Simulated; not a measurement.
**What DFT gives for ZrInSn**

```xyz
12
Lattice="4.4258 0.0217 -0.0145 -2.1941 3.7815 -0.0011 -0.0593 -0.0394 18.0648" Properties=species:S:1:pos:R:3 pbc="T T T"
In    0.0469    2.4903    2.9426
In    2.2445    1.3142   11.9223
In    0.0320    2.5142    6.0941
In    2.1644    1.2295   15.1741
Zr    2.1671    3.7381   18.0237
Zr    4.3707    0.0056    9.0296
Sn    0.0047    2.4738   11.1052
Sn    2.2124    1.3196    2.1192
Sn    0.0061    2.5027   15.9834
Sn    2.1896    1.2650    6.9130
Zr    0.0018    0.0121    4.5199
Zr   -0.0468   -0.0094   13.5666
```

The numbers come from plane-wave PAW DFT: PBEsol, no spin polarisation, 420 eV, 5×5×1 (shifted by 0.5, 0.5, 0.5 steps) k points, fermi-dirac occupations (width 0.1 eV). Nothing was relaxed.

Problem. Describe some of the short contacts.

Solution. In–Sn at 2.60 Å: least valence density 0.42 e/Å³ and ELF 0.40 there. In–Zr at 2.94 Å: least valence density 0.24 e/Å³ and ELF 0.32 there. Zr–Sn at 3.22 Å: least valence density 0.18 e/Å³ and ELF 0.33 there. These are pseudo-fields; inside the PAW spheres they differ from the all-electron ones.

Problem. What happens at the Fermi level?

Solution. It is a metal on this mesh, though the bands barely overlap, with about 11 states/eV a cell as the mean within 0.25 eV of the Fermi level, mostly Zr d (68 %).

Problem. Where is the largest force?

Solution. The largest is on Sn8: 2.06 eV/Å, components (0.55, -0.61, -1.89). It makes 130° with the line to a nearest neighbour, In1 at 2.60 Å.

Problem. Is the cell too large or too small?

Solution. The pressure is -0.3 GPa (compression positive), so with the atoms held at these fractions the cell is close to zero pressure; the forces are large, so a full relaxation may end otherwise. The principal stresses -7.5, 2.5, 4.1 GPa differ, so its shape would change too.

Origin: a known structure type with other elements, at an estimated volume, so it need not be a known compound. Caveats: the k mesh is coarse if the cell is a metal; atoms or cell far from equilibrium.

Cost: the run behind this (12 atoms in its input) took 52 s of wall time on one thread (processor not recorded). The program was a development build.
